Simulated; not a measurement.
CrGe2As4, MoGe2As4, WGe2As4: one prototype (MoSi2N4-type monolayer), with Cr, Mo, W on the same site. Each was relaxed with r2SCAN in a PAW code, and the gaps are read on those cells (d direct, i indirect). Computed values alone, no measurements; non-magnetic cells, some hypothetical.

```json
{"compound": "CrGe2As4", "a (Å)": "3.622", "gap, PBE (eV)": "0.09 i (Γ–M (0.10) → K)", "gap, r2SCAN (eV)": "0.13 i (Γ–M (0.08) → K)"}
{"compound": "MoGe2As4", "a (Å)": "3.662", "gap, PBE (eV)": "0.48 i (Γ–M (0.10) → K)", "gap, r2SCAN (eV)": "0.55 i (Γ–M (0.08) → K)"}
{"compound": "WGe2As4", "a (Å)": "3.664", "gap, PBE (eV)": "0.45 d (K)", "gap, r2SCAN (eV)": "0.51 d (K)"}
```

From CrGe2As4 to MoGe2As4, a changes by +0.040 Å and the r2SCAN gap by +0.42 eV. From MoGe2As4 to WGe2As4, a changes by +0.002 Å and the r2SCAN gap by -0.04 eV.

No spin-orbit coupling is included; it can move band edges with weight on the heavy atoms by tenths of an eV.

Where an edge lies off the special points, it is a point of the mesh or the k point where a search put PBE's edge or least direct gap, reused for the other functionals, whose own edges may lie a little apart; PBE's own value is read along its path and can be a few hundredths of an eV high.

Gaps or overlaps of about a tenth of an eV are at the limit of these meshes: between the points read a gap can be smaller or closed.

For some runs the program warns that the potential is rough where the density is thin, which bears on the empty states there.

Wall-clock times with 7 atoms in the input: PBE band structure (3 runs), 11 to 44 s each; r2SCAN single point (3 runs), 14 to 56 s each; r2SCAN relaxation (3 runs), 48 s to 4.7 min each; PBE relaxation (3 runs), 36 s to 2.4 min each. They ran on 4 threads of various AMD EPYC and Intel Xeon processors. This isn't a like-for-like benchmark. The hosts were shared with other jobs. The program was a development build.
